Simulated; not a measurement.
# Lu, dhcp: geometry optimisation

All numbers below come from DFT, PBEsol, plane waves (420 eV) with PAW, scalar-relativistic. (PAW data from PBE, frozen cores regenerated.)

k-point mesh 10×10×3, Fermi-Dirac smearing 0.1 eV, no spin polarisation. Cell and atoms relax.

Starting structure:

```
Lu
1.0
     3.46812    0.00000    0.00000
    -1.73406    3.00348    0.00000
     0.00000    0.00000   11.32688
Lu
4
Direct
  0.00000 0.00000 0.00000
  0.00000 0.00000 0.50000
  0.33333 0.66667 0.25000
  0.66667 0.33333 0.75000
```

The pressure at the start is -3.1 GPa. By how much does the volume change?

From 29.50 to 27.31 Å³ per atom, -7.4 %. The final cell has a = 3.400 Å, c = 10.910 Å (c/a = 3.209).

How much energy does the relaxation gain?

24.1 meV per atom.

Path of the relaxation (the plane waves are chosen anew near the end, which can shift the energy a little):

```csv
step,E − E(final) (meV/atom),V (Å³/atom),P (GPa),max force (eV/Å)
0,24.07,29.496,-3.14,0.000
1,-0.28,27.114,0.34,0.000
2,-0.46,27.326,-0.02,0.000
3,-0.46,27.314,0.00,0.000
4,0.00,27.314,-0.01,0.000
```

The PBEsol relaxation behind this (4 atoms in its input) took 38 s (wall time) on 2 threads (processor not recorded). The program was a development build.
